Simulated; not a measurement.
The elements of this relaxed trial crystal are hidden behind letters.

```
lattice vectors (Å)
   2.6341    0.0000    0.0000
  -1.3170    2.2812    0.0000
   0.0000    0.0000   20.9259
fractional positions
X 0.3333 0.6667 0.4509
X 0.6667 0.3333 0.5491
X 0.3333 0.6667 0.6473
X 0.3333 0.6667 0.8444
X 0.6667 0.3333 0.1556
X 0.3333 0.6667 0.2543
X 0.6667 0.3333 0.3527
X 0.6667 0.3333 0.7457
Z 0.3333 0.6667 0.0500
Z 0.6667 0.3333 0.9500
```

Level of theory: DFT PBE, scalar-relativistic, plane waves, PAW. Settings of the last relaxation (10-atom cell): 420 eV, 12×12×2 k points, Gaussian smearing of 0.10 eV, no spin polarisation.

```
Space group                                 : P-3m1 (No. 164)
Conventional cell                           : a = 2.634 Å, c = 20.926 Å
Volume per atom                             : 12.57 Å³
Density                                     : 9.38 g/cm³
Formation energy                            : +0.08 eV/atom
Gap on the 12×12×2 mesh of the 10-atom cell : 0 eV (a metal)
```

Energies are uncorrected and count from the elements' standard states at the same level.

**Question.** X is a d-block element of period 4 and Z is a d-block element of period 5. Which elements are they?

**Answer.** X = Cu, Z = Ru, so the formula is Cu4Ru. Density times volume gives a mean mass of 9.38 × 12.57/1.6605 = 71.0 u per atom, and this set has 71.1 u. Among the elements that the hints allow, noble gases aside, only these give it. Cu on its first site has 12 Cu at 2.56–2.63 Å; around Cu on its second site lie 12 Cu at 2.56–2.63 Å; Ru has 9 Ru at 2.59–2.63 Å and 3 Cu at 2.68 Å; 2 more sites not described.

A structure relaxed within its symmetry needn't be a true minimum. Another cell of the same search, in P-3m1, lies 15 meV/atom lower, so this cell isn't the stable form at this level.

Wall time of the runs, where recorded: PBE single point (10 atoms), 24 s; PBE cell relaxation (4 runs, 10 to 15 atoms), 29 s to 4.8 min each. They ran on one thread of Arm Neoverse V2. Launch command: `dft run input.yaml --threads 1 --pin off --max-ram 2560MiB --backend cpu --events-out ev --progress --plain --runs-dir out`. The times give a sense of scale, and aren't a controlled comparison. The hosts were shared, so the times are rough. The program was a development build.
